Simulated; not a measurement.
The calculation used DFT PBE, scalar-relativistic, plane waves, PAW, and for the lanthanide a 4f-in-core norm-conserving potential. All cells share a 630 eV cutoff and Γ-centred k meshes spaced about 0.3 Å⁻¹ or finer (0.25 for metals, 2π included). No spin polarisation.

Temperature and zero-point effects are left out.

Compare these two cells of Dy3AlC, each relaxed at this level.

1.

```
Dy Al C
1.0
     3.35610    0.00000    0.00000
     0.00000    4.87843    3.39351
     0.00000   -4.87843    3.39351
Dy Al C
3 1 1
Direct
  0.00000 0.21284 0.84030
  0.00000 0.84030 0.21284
  0.00000 0.37578 0.37578
  0.50000 0.74909 0.74909
  0.50000 0.05364 0.05364
```

2.

```
Dy Al C
1.0
     3.61060    0.00000    0.00000
     0.00000    3.61060    0.00000
     0.00000    0.00000    8.46876
Dy Al C
3 1 1
Direct
  0.50000 0.50000 0.50000
  0.00000 0.00000 0.21293
  0.00000 0.00000 0.78707
  0.50000 0.50000 0.00000
  0.00000 0.00000 0.50000
```

Problem. Which is lower in energy, and by how much?

Solution. Cell 2 is lower, by 226 meV/atom. Cell 1 has space group Amm2 (No. 38), 22.2 Å³/atom and no gap on its mesh; cell 2 has space group P4/mmm (No. 123), 22.1 Å³/atom and no gap. Counting Al or Dy atoms around C (for each partner element, those within 1.25 times its shortest distance or 1.15 times the sum of covalent radii, where it is the nearest in units of that sum or under 1.3), cell 1 has C 7 and cell 2 has C 6. Both come from trial cells of a structure search, whose lowest cell (antiperovskite type, Pm-3m, 23.2 Å³/atom) lies 98 meV/atom below the lower of the two.

Cells relaxed within their symmetry can be saddle points. Some candidate types were left out of the draw beforehand, so a known form may be missing.

The lanthanide is trivalent by construction, without f bands, f moments or other valences.

Cost: 3 of the runs behind this (PBE cell relaxation; inputs of 5 atoms) took 24 s to 5.7 min of wall time each, on one thread of Intel Xeon at 2.5 GHz (Skylake/Cascade Lake). Launch command: `dft run input.yaml --threads 1 --pin off --max-ram 2816MiB --backend cpu --events-out ev --progress --plain --runs-dir out`. The hosts were shared, and the program was a development build.
